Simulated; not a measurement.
**LuP: relaxation**

Input:

```yaml
crystal:
  lattice:
    - [-0.00697375, 2.73768024, 2.75947408]
    - [2.73218402, -0.00344061, 2.75593994]
    - [2.71622867, 2.71819174, 0.01251474]
  atoms:
    - { symbol: Lu, position: [0.013497, 0.016823, 0.977944] }
    - { symbol: P, position: [0.494116, 0.505357, 0.501741] }
kpoints:
  mp_grid: { grid: [6, 6, 6], shift: [0.0, 0.0, 0.0] }
magnetization:
  spin_polarized: false
scf:
  occupations: { method: fermi_dirac, width: 0.0264 }
  lower_state_search: "off"
hamiltonian:
  pseudopotentials: { kind: paw }
  xc: r2scan
basis:
  ecutwfc: 500
  fft_grid_basis: typed
relax:
  max_steps: 80
  cell: { p_target: 5.0 }
output:
  forces: true
  stress: true
  eigenvalues: true
  bader: true
  populations: true
  elf: true
  write_potential: true
  volumetric_format: npy
  dos:
    e_range: [-12, 8]
    de: 0.05
    projected: { site_lists: { Lu: [Lu], P: [P] } }
checkpoint:
  read: saved_state
```

The command:

```bash
dft run input.yaml --threads 2 --pin off --max-ram 3584MiB --backend cpu --events-out ev --progress --plain --runs-dir out
```

Origin of the cell: a known structure type with other elements, at an estimated volume, so it need not be a known compound.

The saved state is a converged single point of the same cell.

Steps («new basis» is an SCF on plane waves selected anew at the same cell):

```csv
step,ΔH (meV/atom),max force component (eV/Å),P (GPa),volume (Å³),SCF iterations,step was
1,0.0,0.495,2.98,40.97,6,accepted
2,-0.2,0.421,9.12,38.81,7,rejected
3,-16.3,0.005,4.99,40.14,10,accepted
4,-16.3,0.000,5.00,40.13,4,accepted
5,-16.2,0.000,5.00,40.13,6,new basis
```

Step 1, with forces in eV/Å:

```xyz
2
Lattice="-0.007 2.738 2.759 2.732 -0.003 2.756 2.716 2.718 0.013" Properties=species:S:1:pos:R:3:forces:R:3 pbc="T T T" step=1
Lu    2.702    2.695    0.096    0.207    0.066   -0.495
P     2.740    2.715    2.763   -0.207   -0.066    0.495
```

Step 5, with forces in eV/Å:

```xyz
2
Lattice="0.000 2.717 2.717 2.717 0.000 2.717 2.717 2.717 0.000" Properties=species:S:1:pos:R:3:forces:R:3 pbc="T T T" step=5
Lu    2.720    2.700    0.041    0.000    0.000    0.000
P     2.720    2.700    2.758    0.000    0.000    0.000
```

```yaml
Enthalpy_lowered_by: 16.2 meV/atom
Volume_change: -2.05 %
Final_pressure: 5.00 GPa
Relaxation_steps_listed: 5
Gap_on_the_mesh: none (metal)
```

Caveats: no spin-orbit coupling, though heavy elements are present; the k mesh is coarse if the cell is a metal.

It ran for 100 s on 2 threads of Intel(R) Xeon(R) Platinum 8259CL CPU @ 2.50GHz (Skylake/Cascade Lake) (shared host), peak memory 0.64 GiB, from a saved density.
